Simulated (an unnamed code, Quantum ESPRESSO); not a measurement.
# honeycomb AlN, layer by layer, part 6 of 7

Aim: screening, gap and ionisation potential of honeycomb AlN against the number of layers.

Quantum ESPRESSO 7.5; plane-wave DFT, PBE, PseudoDojo norm-conserving pseudopotentials; geometry by the unnamed code with PAW datasets.

So far. Step 13 (Potential by pp.x, 2 layers): The slope in the vacuum is 0.100 eV/Å for an applied 0.10 V/Å, as it should be. Step 14 (Band structure, 2 layers: no field): Along this path the valence top lies between K and Γ and the conduction bottom at Γ.

## 16. Relaxation with the unnamed code, 3 layers

Level of this step: plane-wave DFT, PBE-D3(BJ), unnamed-code PAW (unnamed code).

System of this step: honeycomb AlN, 3 layers, AA' stacking. The cell holds 6 atoms: 3 N and 3 Al. Cell: a = 3.130 Å, b = 3.130 Å, c = 23.600 Å, α = 90.0°, β = 90.0°, γ = 120.0°. It derives from AlN. Vacuum lies along c.

input.yaml reads:

```yaml
crystal:
  lattice:
    - [3.13, 0.0, 0.0]
    - [-1.565, 2.7106595138, 0.0]
    - [0.0, 0.0, 23.6]
  atoms:
    - { symbol: "N", position: [0.6666666667, 0.3333333333, 0.3601694915] }
    - { symbol: Al, position: [0.3333333333, 0.6666666667, 0.3601694915] }
    - { symbol: "N", position: [0.3333333333, 0.6666666667, 0.5] }
    - { symbol: Al, position: [0.6666666667, 0.3333333333, 0.5] }
    - { symbol: "N", position: [0.6666666667, 0.3333333333, 0.6398305085] }
    - { symbol: Al, position: [0.3333333333, 0.6666666667, 0.6398305085] }
kpoints:
  mp_grid: { grid: [12, 12, 1] }
hamiltonian:
  xc: pbe
  dispersion: d3bj
scf:
  occupations: { method: fermi_dirac, width: 0.05 }
  convergence: { dr2_threshold: 1.0e-08 }
efield:
  axis: 3
  dipole_correction: true
  ramp_position: 0.97
  ramp_width: 0.04
relax:
  f_tol: 0.01
  cell: { fix: [c, alpha, beta] }
output:
  write_potential: true
  write_density: true
  volumetric_format: npy
```

On the command line:

```sh
dft run input.yaml --threads 4 --pin off --max-ram 8192MiB --backend cpu --events-out ev --progress --plain --runs-dir out
```

Numbers of over 12 decimals in the logs are rounded to 6 here.

The log of the run:

```text
[...]
Crystal: 6 atoms, lattice volume = 200.231 Å³
Basis set: ecut = 420 eV, 3883 PW (Γ), exchange–correlation on 48×48×320 points (8 copies of the dense FFT grid, shifted against one another)
Bands: 18, of which v1, the nominal top of the filled ones, is band 12 counted from 1 (11 counted from 0)
Symmetry: 6 space group operations
k-points: 19 of 144 (time reversal used)
[...]
SCF iter   1: F=—  HF=-2770.992231 eV  |F-HF|=—  |Δ(HF+E_count)|=         —  Δρ=1.38e-3  dr2=1.08e-2  ethr=1.77e-3  p=-0.000 e·Å  D=-5.15e-5 V/Å  ΔV_dip=0.00 eV  dr2_dipole=9.01e-8  V_vac-E_F(+/−)=3.77/3.77 eV  ⟨swp⟩=7.5  Hψ=2261  notcnv=0
[...]
SCF iter   9: F=-2770.993038 eV  HF=-2770.993038 eV  |F-HF|=7.26e-9  |Δ(HF+E_count)|=   4.71e-9  Δρ=1.16e-6  dr2=1.90e-9  ethr=4.17e-11  p=0.000 e·Å  D=3.06e-6 V/Å  ΔV_dip=-0.00 eV  dr2_dipole=6.22e-11  V_vac-E_F(+/−)=3.96/3.96 eV  ⟨swp⟩=6.4  Hψ=2044  notcnv=0
SCF 1 converged in 9 iterations: F = -2770.993038 eV  dr2 = 1.90e-9
[...]
relax step   1: F+E_penalty+E_count = -2770.99303776 eV  Δ(F+E_penalty+E_count) = +0.000e0 eV  max|allowed force component| = 4.283e-1 eV/Å  Δτ_max = 0.0000 Å  P = -0.781 GPa  Ω = 200.231 Å³  fix = [c, alpha, beta]  reactions: c -2.082 GPa  (9 SCF iters, accepted)
Crystal: 6 atoms, lattice volume = 200.138 Å³
[...]
SCF iter  10: F=-2771.146727 eV  HF=-2771.146727 eV  |F-HF|=5.99e-10  |Δ(HF+E_count)|=   3.53e-8  Δρ=1.03e-6  dr2=8.69e-10  ethr=4.17e-11  p=-0.000 e·Å  D=-2.70e-6 V/Å  ΔV_dip=0.00 eV  dr2_dipole=3.91e-13  V_vac-E_F(+/−)=4.21/4.21 eV  ⟨swp⟩=7.1  Hψ=2126  notcnv=0
SCF 2 converged in 10 iterations: F = -2771.146727 eV  dr2 = 8.69e-10
[...]
relax step   2: F+E_penalty+E_count = -2771.14672712 eV  Δ(F+E_penalty+E_count) = -1.537e-1 eV  max|allowed force component| = 3.198e-1 eV/Å  Δτ_max = 0.1946 Å  P = -0.677 GPa  Ω = 200.138 Å³  energy of the carried Pulay correction = +8.761e-5 eV  fix = [c, alpha, beta]  reactions: c -2.463 GPa  (10 SCF iters, accepted)
Crystal: 6 atoms, lattice volume = 200.205 Å³
[...]
SCF iter  10: F=-2771.311780 eV  HF=-2771.311780 eV  |F-HF|=3.84e-9  |Δ(HF+E_count)|=   1.71e-8  Δρ=1.37e-6  dr2=5.16e-9  ethr=4.17e-11  p=0.000 e·Å  D=4.91e-6 V/Å  ΔV_dip=-0.00 eV  dr2_dipole=1.62e-9  V_vac-E_F(+/−)=4.39/4.39 eV  ⟨swp⟩=7.0  Hψ=2178  notcnv=0
SCF 3 converged in 10 iterations: F = -2771.311780 eV  dr2 = 5.16e-9
[...]
relax step   3: F+E_penalty+E_count = -2771.31178026 eV  Δ(F+E_penalty+E_count) = -1.651e-1 eV  max|allowed force component| = 6.130e-1 eV/Å  Δτ_max = 0.1950 Å  P = -0.590 GPa  Ω = 200.205 Å³  energy of the carried Pulay correction = +2.427e-5 eV  fix = [c, alpha, beta]  reactions: c -2.888 GPa  (10 SCF iters, accepted)
[... from here on, the SCF cycles and remarks between the steps are left out ...]
relax step   4: F+E_penalty+E_count = -2771.50295921 eV  Δ(F+E_penalty+E_count) = -1.912e-1 eV  max|allowed force component| = 8.805e-1 eV/Å  Δτ_max = 0.1952 Å  P = -0.438 GPa  Ω = 200.399 Å³  energy of the carried Pulay correction = -1.588e-4 eV  fix = [c, alpha, beta]  reactions: c -3.278 GPa  (10 SCF iters, accepted)
relax step   5: F+E_penalty+E_count = -2771.72668391 eV  Δ(F+E_penalty+E_count) = -2.237e-1 eV  max|allowed force component| = 1.150e0 eV/Å  Δτ_max = 0.2000 Å  P = -0.235 GPa  Ω = 201.005 Å³  energy of the carried Pulay correction = -7.304e-4 eV  fix = [c, alpha, beta]  reactions: c -3.499 GPa  (10 SCF iters, accepted)
relax step   6: F+E_penalty+E_count = -2771.96296442 eV  Δ(F+E_penalty+E_count) = -2.363e-1 eV  max|allowed force component| = 1.365e0 eV/Å  Δτ_max = 0.1957 Å  P = +0.286 GPa  Ω = 201.829 Å³  energy of the carried Pulay correction = -1.506e-3 eV  fix = [c, alpha, beta]  reactions: c -3.157 GPa  (10 SCF iters, accepted)
relax step   7: F+E_penalty+E_count = -2772.31131124 eV  Δ(F+E_penalty+E_count) = -3.483e-1 eV  max|allowed force component| = 8.333e-1 eV/Å  Δτ_max = 0.1946 Å  P = +0.060 GPa  Ω = 206.010 Å³  energy of the carried Pulay correction = -5.389e-3 eV  fix = [c, alpha, beta]  reactions: c -2.035 GPa  (11 SCF iters, accepted)
relax step   8: F+E_penalty+E_count = -2772.44887007 eV  Δ(F+E_penalty+E_count) = -1.376e-1 eV  max|allowed force component| = 1.593e-1 eV/Å  Δτ_max = 0.1947 Å  P = +0.632 GPa  Ω = 210.046 Å³  energy of the carried Pulay correction = -9.063e-3 eV  fix = [c, alpha, beta]  reactions: c +0.404 GPa  (11 SCF iters, accepted)
relax step   9: F+E_penalty+E_count = -2772.44729249 eV  Δ(F+E_penalty+E_count) = +1.578e-3 eV  max|allowed force component| = 7.367e-2 eV/Å  Δτ_max = 0.0086 Å  P = -0.384 GPa  Ω = 213.069 Å³  energy of the carried Pulay correction = -1.177e-2 eV  fix = [c, alpha, beta]  reactions: c +0.093 GPa  (8 SCF iters, accepted)
relax step  10: F+E_penalty+E_count = -2772.40757977 eV  Δ(F+E_penalty+E_count) = +3.971e-2 eV  max|allowed force component| = 6.529e-1 eV/Å  Δτ_max = 0.0934 Å  P = -0.929 GPa  Ω = 211.898 Å³  energy of the carried Pulay correction = -1.073e-2 eV  fix = [c, alpha, beta]  (9 SCF iters, rejected (line search))
relax step  11: F+E_penalty+E_count = -2772.45254323 eV  Δ(F+E_penalty+E_count) = -5.251e-3 eV  max|allowed force component| = 3.599e-2 eV/Å  Δτ_max = 0.0235 Å  P = +0.199 GPa  Ω = 210.353 Å³  energy of the carried Pulay correction = -9.339e-3 eV  fix = [c, alpha, beta]  reactions: c -0.129 GPa  (9 SCF iters, accepted)
relax step  12: F+E_penalty+E_count = -2772.45308260 eV  Δ(F+E_penalty+E_count) = -5.394e-4 eV  max|allowed force component| = 1.571e-3 eV/Å  Δτ_max = 0.0097 Å  P = -0.012 GPa  Ω = 211.323 Å³  energy of the carried Pulay correction = -1.021e-2 eV  fix = [c, alpha, beta]  reactions: c -0.046 GPa  (8 SCF iters, accepted)
relax step  13: F+E_penalty+E_count = -2772.46769658 eV  Δ(F+E_penalty+E_count) = -1.461e-2 eV  max|allowed force component| = 1.059e-3 eV/Å  Δτ_max = 0.0000 Å  P = +0.091 GPa  Ω = 211.323 Å³  fix = [c, alpha, beta]  reactions: c -0.007 GPa  stress off target by 1.40e-1 GPa on what of the cell is left free  SCF on the basis re-selected at this cell (its energy is not comparable with the rows above)  (6 SCF iters)
relax step  14: F+E_penalty+E_count = -2772.46754619 eV  Δ(F+E_penalty+E_count) = +1.504e-4 eV  max|allowed force component| = 2.131e-4 eV/Å  Δτ_max = 0.0018 Å  P = +0.003 GPa  Ω = 211.665 Å³  energy of the carried Pulay correction = -3.071e-4 eV  fix = [c, alpha, beta]  reactions: c -0.004 GPa  (7 SCF iters, accepted)
[...]
SCF iter   6: F=-2772.467784 eV  HF=-2772.467784 eV  |F-HF|=8.58e-10  |Δ(HF+E_count)|=   6.97e-9  Δρ=2.65e-7  dr2=7.01e-10  ethr=1.59e-11  p=0.000 e·Å  D=1.17e-5 V/Å  ΔV_dip=-0.00 eV  dr2_dipole=1.98e-10  V_vac-E_F(+/−)=3.63/3.63 eV  ⟨swp⟩=8.2  Hψ=2497  notcnv=0
SCF 15 converged in 6 iterations: F = -2772.467784 eV  dr2 = 7.01e-10
relax step  15: F+E_penalty+E_count = -2772.46778392 eV  Δ(F+E_penalty+E_count) = -2.377e-4 eV  max|allowed force component| = 3.189e-4 eV/Å  Δτ_max = 0.0000 Å  P = +0.003 GPa  Ω = 211.665 Å³  fix = [c, alpha, beta]  reactions: c -0.004 GPa  stress off target by 7.24e-3 GPa on what of the cell is left free  SCF on the basis re-selected at this cell (its energy is not comparable with the rows above)  (6 SCF iters)
[...]
SCF converged after 6 iterations
[...]
Free energy (F): -2772.467784 eV
[...]
Internal energy: -2772.467784 eV  (E = F + TS)
E sigma→0 (E₀):  -2772.467784 eV
Fermi energy:    0.185501 eV
Dipole field:    D = -0.000007 V/Å  (p = -0.000008 e·Å, saw-weighted, corrected)
Work function:   Φ+ = 3.6324 eV   Φ− = 3.6323 eV
[...]
--- Forces (eV/Å), atoms counted from 1 ---
  atom   1  N      0.00000000     0.00000000    -0.00001852
  atom   2  Al     0.00000000    -0.00000000     0.00009773
  atom   3  N      0.00000000     0.00000000     0.00012150
  atom   4  Al     0.00000000     0.00000000    -0.00010325
  atom   5  N      0.00000000     0.00000000     0.00024002
  atom   6  Al    -0.00000000    -0.00000000    -0.00031524
  max |Σ_I F_I| component: 2.22e-5 eV/Å
--- Stress (GPa, compression-positive) ---
        0.007242       0.000000       0.000000
        0.000000       0.007242       0.000000
        0.000000       0.000000      -0.004291
  P = ⅓ Tr σ = 0.0034 GPa (0.034 kbar)
--- Band table (eV; the first three rows and the last of 19) ---
  k-point 0: bands = [... 8 lower, -2.7790, -2.5254, -2.5254, -2.1733, 1.8933, 2.7676, 3.6721, 4.1852, ... 2 higher]
  k-point 1: bands = [... 8 lower, -2.8522, -2.8378, -2.5307, -1.8929, 2.1821, 2.8342, 3.8298, 4.3199, ... 2 higher]
  k-point 2: bands = [... 8 lower, -3.1078, -2.9916, -2.5626, -1.7014, 2.7898, 3.0261, 4.2554, 4.6281, ... 2 higher]
  k-point 18: bands = [... 8 lower, -4.3504, -3.1801, -3.0639, -1.7069, 4.8364, 5.0446, 5.3422, 5.6724, ... 2 higher]
--- Relaxed structure (13 steps of the walk, 12 accepted, 2 SCFs on fresh bases) ---
[...]
cell:  # Å, volume = 211.6648 Å³
    - [3.218125, 0, 0]
    - [-1.609063, 2.786978, 0]
    - [0, 0, 23.6]
  atoms:
    - { symbol: N, position: [0.666667, 0.333333, 0.408067] }
    - { symbol: Al, position: [0.333333, 0.666667, 0.412080] }
    - { symbol: N, position: [0.333333, 0.666667, 0.500000] }
    - { symbol: Al, position: [0.666667, 0.333333, 0.500000] }
    - { symbol: N, position: [0.666667, 0.333333, 0.591933] }
    - { symbol: Al, position: [0.333333, 0.666667, 0.587920] }
```

The job ended after 28 s (4 threads of Arm Neoverse V1, shared host; peak memory 0.46 GiB; 1.8 min of CPU time).

Step by step:

| step | energy less that of the first step (eV) | largest force component (eV/Å) | pressure (GPa) | volume (Å³) |
| --- | --- | --- | --- | --- |
| 1 | 0.0000 | 0.4283 | -0.78 | 200.23 |
| 2 | -0.1537 | 0.3198 | -0.68 | 200.14 |
| 3 | -0.3187 | 0.6130 | -0.59 | 200.21 |
| 4 | -0.5099 | 0.8805 | -0.44 | 200.40 |
| 5 | -0.7336 | 1.1495 | -0.23 | 201.00 |
| 6 | -0.9699 | 1.3646 | 0.29 | 201.83 |
| 7 | -1.3183 | 0.8333 | 0.06 | 206.01 |
| 8 | -1.4558 | 0.1593 | 0.63 | 210.05 |
| 9 | -1.4543 | 0.0737 | -0.38 | 213.07 |
| 10 | -1.4145 | 0.6529 | -0.93 | 211.90 |
| 11 | -1.4595 | 0.0360 | 0.20 | 210.35 |
| 12 | -1.4600 | 0.0016 | -0.01 | 211.32 |
| 13* | -1.4747 | 0.0011 | 0.09 | 211.32 |
| 14 | -1.4745 | 0.0002 | 0.00 | 211.66 |
| 15* | -1.4747 | 0.0003 | 0.00 | 211.66 |

Relaxation steps marked * repeat the geometry before them on a plane-wave basis chosen anew for their cell, so energy and pressure can jump there. Relaxation step 10 was tried and not accepted.

| cell as run | before | after | change |
| --- | --- | --- | --- |
| a (Å) | 3.130 | 3.218 | +2.8 % |
| b (Å) | 3.130 | 3.218 | +2.8 % |

The atoms that moved most (Å, along periodic axes as changes of fractional coordinates times the final cell, across vacuum about the mean position):

| atom | dx | dy | dz | length |
| --- | --- | --- | --- | --- |
| Al2 | 0.000 | 0.000 | 1.225 | 1.225 |
| Al6 | 0.000 | 0.000 | -1.225 | 1.225 |
| N5 | 0.000 | 0.000 | -1.130 | 1.130 |
| N1 | 0.000 | 0.000 | 1.130 | 1.130 |

The relaxed structure:

```cif
data_structure
_symmetry_space_group_name_H-M 'P 1'
_symmetry_Int_Tables_number 1
_cell_length_a 3.2181
_cell_length_b 3.2181
_cell_length_c 23.6000
_cell_angle_alpha 90.000
_cell_angle_beta 90.000
_cell_angle_gamma 120.000
_cell_volume 211.66
loop_
_atom_site_label
_atom_site_type_symbol
_atom_site_fract_x
_atom_site_fract_y
_atom_site_fract_z
_atom_site_occupancy
N1 N 0.66667 0.33333 0.40807 1
Al2 Al 0.33333 0.66667 0.41208 1
N3 N 0.33333 0.66667 0.50000 1
Al4 Al 0.66667 0.33333 0.50000 1
N5 N 0.66667 0.33333 0.59193 1
Al6 Al 0.33333 0.66667 0.58792 1
```

This step gave:

| Item | Value |
| --- | --- |
| free energy | -2772.4678 eV |
| Fermi energy | 0.1855 eV |
| gap by band count | 3.573 eV |
| dipole along the normal | -7.88e-6 e·Å |
| vacuum level at the upper face over a Fermi level inside the gap | 3.632 eV |
| vacuum level at the lower face over a Fermi level inside the gap | 3.632 eV |

## 17. SCF with pw.x, 3 layers: no field

Level of this step: plane-wave DFT, PBE, PseudoDojo norm-conserving pseudopotentials (Quantum ESPRESSO 7.5).

n3.f0.in reads:

```
&control
  prefix = 'n3.f0'
  outdir = './out'
  pseudo_dir = './pseudo'
  calculation = 'scf'
  tprnfor = .true.
  tefield = .true.
  dipfield = .true.
/
&system
  ibrav = 0
  nat = 6
  ntyp = 2
  ecutwfc = 72
  ecutrho = 288
  occupations = 'smearing'
  smearing = 'fd'
  degauss = 0.004
  edir = 3
  emaxpos = 0.97
  eopreg = 0.04
  eamp = 0.0
  nbnd = 16
/
&electrons
  conv_thr = 1e-09
  mixing_beta = 0.4
  electron_maxstep = 120
  mixing_mode = 'plain'
/
ATOMIC_SPECIES
  N   14.0070  N.dojo-sr-pbe-0.4.1-standard.upf
  Al  26.9815  Al.dojo-sr-pbe-0.4.1-standard.upf
CELL_PARAMETERS angstrom
  3.21812547689387 -0.00000000000000 0.00000000000000
  -1.60906273844693 2.78697841555600 0.00000000000000
  0.00000000000000 0.00000000000000 23.60000000000000
ATOMIC_POSITIONS crystal
  N   0.666666666667 0.333333333333 0.408067035903
  Al  0.333333333333 0.666666666667 0.412079955544
  N   0.333333333333 0.666666666667 0.499999967495
  Al  0.666666666667 0.333333333333 0.500000084749
  N   0.666666666667 0.333333333333 0.591932623358
  Al  0.333333333333 0.666666666667 0.587920332952
K_POINTS automatic
  12 12 1 0 0 0
```

On the command line:

```sh
OMP_NUM_THREADS=1 mpirun -n 4 pw.x -nk 4 -in n3.f0.in > n3.f0.out
```

The log of the run:

```text
[banner, memory and clock lines left out]
Program PWSCF v.7.5 starts
[...]
number of electrons       =        24.00
     number of Kohn-Sham states=           16
     kinetic-energy cutoff     =      72.0000  Ry
     charge density cutoff     =     288.0000  Ry
[...]
number of k points=    74  Fermi-Dirac smearing, width (Ry)=  0.0040
[...]
Dense  grid:   118129 G-vectors     FFT dimensions: (  36,  36, 243)
[...]
negative rho (up, down):  9.223E-05 0.000E+00
[...]
Starting wfcs are   24 randomized atomic wfcs
[...]
negative rho (up, down):  3.759E-05 0.000E+00
[...]
estimated scf accuracy    <       2.05351584 Ry
[...]
negative rho (up, down):  2.092E-05 0.000E+00
[...]
estimated scf accuracy    <       0.06073274 Ry
[...]
negative rho (up, down):  6.089E-07 0.000E+00
[...]
estimated scf accuracy    <       0.02110201 Ry
[...]
negative rho (up, down):  1.081E-07 0.000E+00
[...]
estimated scf accuracy    <       0.00281149 Ry
[...]
negative rho (up, down):  3.554E-08 0.000E+00
[...]
estimated scf accuracy    <       0.00039837 Ry
[...]
estimated scf accuracy    <       0.00001893 Ry
[...]
estimated scf accuracy    <       0.00003626 Ry
[...]
estimated scf accuracy    <       0.00000215 Ry
[...]
estimated scf accuracy    <       0.00000799 Ry
[...]
estimated scf accuracy    <       0.00000063 Ry
[...]
estimated scf accuracy    <       0.00000003 Ry
[...]
estimated scf accuracy    <       0.00000003 Ry
[...]
Total length         42.8136 bohr
[...]
estimated scf accuracy    <          4.9E-09 Ry
[...]
Computed dipole along edir(3) :
        Dipole                0.0000 Ry au,          0.0001 Debye
        Dipole field          0.0000 Ry au,
        Potential amp.       -0.0000 Ry
        Total length         42.8136 bohr
[...]
the Fermi energy is     0.5653 ev
!    total energy              =     -76.65526042 Ry
     estimated scf accuracy    <          9.5E-10 Ry
     smearing contrib. (-TS)   =      -0.00000000 Ry
     internal energy E=F+TS    =     -76.65526042 Ry
[...]
one-electron contribution =    -910.92089291 Ry
     hartree contribution      =     462.98880429 Ry
     xc contribution           =     -25.43096266 Ry
     ewald contribution        =     396.70779087 Ry
     electric field correction =       0.00000000 Ry
     convergence has been achieved in  14 iterations
[...]
Total force =     0.004606     Total SCF correction =     0.000034
[...]
```

Read from the output:

| Item | Value |
| --- | --- |
| free energy | -1042.9479 eV |
| Fermi energy | 0.5653 eV |
| dipole along the normal | 2.08e-5 e·Å |
| valence top, on the run's zero | -1.688 eV |
| conduction bottom, on the run's zero | 1.896 eV |
| gap by band count | 3.584 eV |

## 18. Electrostatic potential, 3 layers

n3.f0.pot.in reads:

```
&inputpp
  prefix = 'n3.f0'
  outdir = './out'
  filplot = 'n3.f0.pot.dat'
  plot_num = 11
/
```

On the command line:

```sh
OMP_NUM_THREADS=1 mpirun -n 4 pp.x -in n3.f0.pot.in > n3.f0.pot.out
```

This step gave:

```
slope of the potential above                                          : 2.22e-5 eV/Å
upper vacuum line continued to the top atoms, over the valence top    : 5.503 eV
slope of the potential below                                          : -1.87e-5 eV/Å
lower vacuum line continued to the bottom atoms, over the valence top : 5.503 eV
vacuum level at the upper face over the valence top of the mesh       : 5.503 eV
vacuum level at the lower face over the valence top of the mesh       : 5.503 eV
```

## 19. Self-consistent run, 3 layers: field 0.1 V/Å

n3.f1.in, as its differences from the input of step 17:

```diff
@@ -1,3 +1,3 @@
 &control
-  prefix = 'n3.f0'
+  prefix = 'n3.f1'
   outdir = './out'
@@ -21,3 +21,3 @@
   eopreg = 0.04
-  eamp = 0.0
+  eamp = 0.00194469
   nbnd = 16
@@ -29,2 +29,3 @@
   mixing_mode = 'plain'
+  startingpot = 'file'
 /
```

On the command line:

```sh
cp -r out/n3.f0.save out/n3.f1.save
OMP_NUM_THREADS=1 mpirun -n 4 pw.x -nk 4 -in n3.f1.in > n3.f1.out
```

The log of the run:

```text
[banner, memory and clock lines left out]
Program PWSCF v.7.5 starts
[...]
number of electrons       =        24.00
     number of Kohn-Sham states=           16
     kinetic-energy cutoff     =      72.0000  Ry
     charge density cutoff     =     288.0000  Ry
[...]
number of k points=    74  Fermi-Dirac smearing, width (Ry)=  0.0040
[...]
Dense  grid:   118129 G-vectors     FFT dimensions: (  36,  36, 243)
     The initial density is read from file :
[...]
Starting wfcs are   24 randomized atomic wfcs
[...]
estimated scf accuracy    <       0.00179657 Ry
[...]
estimated scf accuracy    <       0.00128158 Ry
[...]
estimated scf accuracy    <       0.00001203 Ry
[...]
estimated scf accuracy    <       0.00000921 Ry
[...]
estimated scf accuracy    <       0.00000034 Ry
[...]
estimated scf accuracy    <       0.00000169 Ry
[...]
estimated scf accuracy    <       0.00000020 Ry
[...]
estimated scf accuracy    <       0.00000002 Ry
[...]
estimated scf accuracy    <          6.9E-09 Ry
[...]
Computed dipole along edir(3) :
        Dipole                0.0567 Ry au,          0.1442 Debye
        Dipole field          0.0005 Ry au,
        E field amplitude [Ha a.u.]:  1.9447E-03
        Potential amp.        0.1238 Ry
        Total length         42.8136 bohr
[...]
the Fermi energy is     0.4965 ev
!    total energy              =     -76.65537064 Ry
     estimated scf accuracy    <          3.4E-10 Ry
     smearing contrib. (-TS)   =      -0.00000000 Ry
     internal energy E=F+TS    =     -76.65537064 Ry
[...]
one-electron contribution =    -910.91977509 Ry
     hartree contribution      =     462.98775699 Ry
     xc contribution           =     -25.43095110 Ry
     ewald contribution        =     396.70779087 Ry
     electric field correction =      -0.00019231 Ry
     convergence has been achieved in  10 iterations
[...]
Total force =     0.006825     Total SCF correction =     0.000049
[...]
```

Read from the output:

- free energy: -1042.9494 eV
- Fermi energy: 0.4965 eV
- dipole along the normal: 0.03002 e·Å
- valence top, on the run's zero: -1.671 eV
- conduction bottom, on the run's zero: 1.900 eV
- gap by band count: 3.571 eV

## 20. Potential by pp.x, 3 layers

n3.f1.pot.in reads:

```
&inputpp
  prefix = 'n3.f1'
  outdir = './out'
  filplot = 'n3.f1.pot.dat'
  plot_num = 11
/
```

On the command line:

```sh
OMP_NUM_THREADS=1 mpirun -n 4 pp.x -in n3.f1.pot.in > n3.f1.pot.out
```

This step gave:

- slope of the potential above: 0.1000 eV/Å
- upper vacuum line continued to the top atoms, over the valence top: 5.418 eV
- slope of the potential below: 0.09998 eV/Å
- lower vacuum line continued to the bottom atoms, over the valence top: 5.589 eV

The slope in the vacuum is 0.100 eV/Å for an applied 0.10 V/Å, as it should be.

(Continued in part 7 of 7.)

[Logs are printed without paths, hosts, clocks, repeated set-up lines and the standing remarks that a program may print on its own settings, such as how far it seeks lower states.]

[Hosts, paths, dates, database ids (printed as entryN), source tags and the programs' standing remarks are cut or masked in the printed files.]

[Maps of the electrostatic potential energy from the unnamed code leave out the sawtooth potential of an applied field or a dipole correction, so their vacuum need not be flat; planar profiles and work functions include it.]
